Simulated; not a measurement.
An ordered 4-atom cell of Zn2SeS on the zincblende lattice (R3m), relaxed with r2SCAN: 9 runs, each a construction of maximally localised Wannier functions. The symmetry is R3m (No. 160, trigonal); a = 3.908 Å, c = 19.162 Å in the conventional setting, 21.12 Å³ an atom. Around S lie 4 Zn at 2.33–2.37 Å; around Se lie 4 Zn at 2.42–2.45 Å; around Zn lie 3 S at 2.37 Å and 1 Se at 2.45 Å; around Zn lie 1 S at 2.33 Å and 3 Se at 2.42 Å. (Calculated; spin-unpolarised; the phase may be known or hypothetical.)

```xyz
4
Lattice="1.9539 1.1281 6.3873 -1.9539 1.1281 6.3873 0.0000 -2.2562 6.3873" Properties=species:S:1:pos:R:3 pbc="T T T"
S     0.0000    0.0000   -0.0075
Se    0.0000    0.0000    9.5916
Zn    0.0000    0.0000   12.0452
Zn    0.0000    0.0000    2.3229
```

Windows count from the top of the filled bands; a dash means that no such window was set (without an outer window there is no disentanglement).

```json
{"functional": "PBE", "SCF mesh": "6×6×6", "trial orbitals": "S s, S p, Se s, Se p", "functions": "8", "mesh": "6×6×6", "window (eV)": "–", "frozen (eV)": "–", "Ω total (Å²)": "18.77", "Ω invariant (Å²)": "18.06", "largest spread (Å²)": "2.53", "least projectability": "0.71", "interpolation miss of the model's filled bands (eV, to the nearest computed level)": "0.089"}
{"functional": "PBE", "SCF mesh": "6×6×6", "trial orbitals": "S s, S p, Se s, Se p", "functions": "8", "mesh": "4×4×4", "window (eV)": "–", "frozen (eV)": "–", "Ω total (Å²)": "17.12", "Ω invariant (Å²)": "16.29", "largest spread (Å²)": "2.38", "least projectability": "0.71", "interpolation miss of the model's filled bands (eV, to the nearest computed level)": "0.227"}
{"functional": "PBE", "SCF mesh": "6×6×6", "trial orbitals": "S s, S p, Se s, Se p", "functions": "8", "mesh": "8×8×8", "window (eV)": "–", "frozen (eV)": "–", "Ω total (Å²)": "19.50", "Ω invariant (Å²)": "18.86", "largest spread (Å²)": "2.60", "least projectability": "0.70", "interpolation miss of the model's filled bands (eV, to the nearest computed level)": "0.037"}
{"functional": "PBE", "SCF mesh": "6×6×6", "trial orbitals": "S p, Se p", "functions": "6", "mesh": "6×6×6", "window (eV)": "–", "frozen (eV)": "–", "Ω total (Å²)": "19.36", "Ω invariant (Å²)": "18.80", "largest spread (Å²)": "3.49", "least projectability": "0.67", "interpolation miss of the model's filled bands (eV, to the nearest computed level)": "0.088"}
{"functional": "PBE", "SCF mesh": "6×6×6", "trial orbitals": "Zn d, S p, Se p", "functions": "16", "mesh": "6×6×6", "window (eV)": "–", "frozen (eV)": "–", "Ω total (Å²)": "17.28", "Ω invariant (Å²)": "16.64", "largest spread (Å²)": "2.49", "least projectability": "0.79", "interpolation miss of the model's filled bands (eV, to the nearest computed level)": "0.086"}
{"functional": "PBE", "SCF mesh": "6×6×6", "trial orbitals": "Zn d", "functions": "10", "mesh": "6×6×6", "window (eV)": "–", "frozen (eV)": "–", "Ω total (Å²)": "10.07", "Ω invariant (Å²)": "9.74", "largest spread (Å²)": "1.38", "least projectability": "0.78", "interpolation miss of the model's filled bands (eV, to the nearest computed level)": "0.047"}
{"functional": "r2SCAN", "SCF mesh": "6×6×6", "trial orbitals": "S s, S p, Se s, Se p", "functions": "8", "mesh": "6×6×6", "window (eV)": "–", "frozen (eV)": "–", "Ω total (Å²)": "18.30", "Ω invariant (Å²)": "17.58", "largest spread (Å²)": "2.46", "least projectability": "0.72", "interpolation miss of the model's filled bands (eV, to the nearest computed level)": "0.066"}
{"functional": "r2SCAN", "SCF mesh": "6×6×6", "trial orbitals": "S p, Se p", "functions": "6", "mesh": "6×6×6", "window (eV)": "–", "frozen (eV)": "–", "Ω total (Å²)": "18.85", "Ω invariant (Å²)": "18.33", "largest spread (Å²)": "3.39", "least projectability": "0.68", "interpolation miss of the model's filled bands (eV, to the nearest computed level)": "0.065"}
{"functional": "r2SCAN", "SCF mesh": "6×6×6", "trial orbitals": "Zn d", "functions": "10", "mesh": "6×6×6", "window (eV)": "–", "frozen (eV)": "–", "Ω total (Å²)": "9.97", "Ω invariant (Å²)": "9.65", "largest spread (Å²)": "1.37", "least projectability": "0.78", "interpolation miss of the model's filled bands (eV, to the nearest computed level)": "0.047"}
```

For S s, S p, Se s, Se p with PBE the spread goes 17.12 Å² (4×4×4), 18.77 Å² (6×6×6), 19.50 Å² (8×8×8): finite differences on a coarse mesh understate it.

Spin-orbit coupling is left out.

Timing: 9 timed runs behind this (inputs of 4 atoms) took 8.6 to 21 s of wall time each (median 12 s), on 4 threads of Arm Neoverse N1. Launch command: `dft run input.yaml --threads 4 --pin off --max-ram 3686MiB --backend cpu --events-out ev --progress --plain --runs-dir out`. The hosts were shared, and the program was a development build.
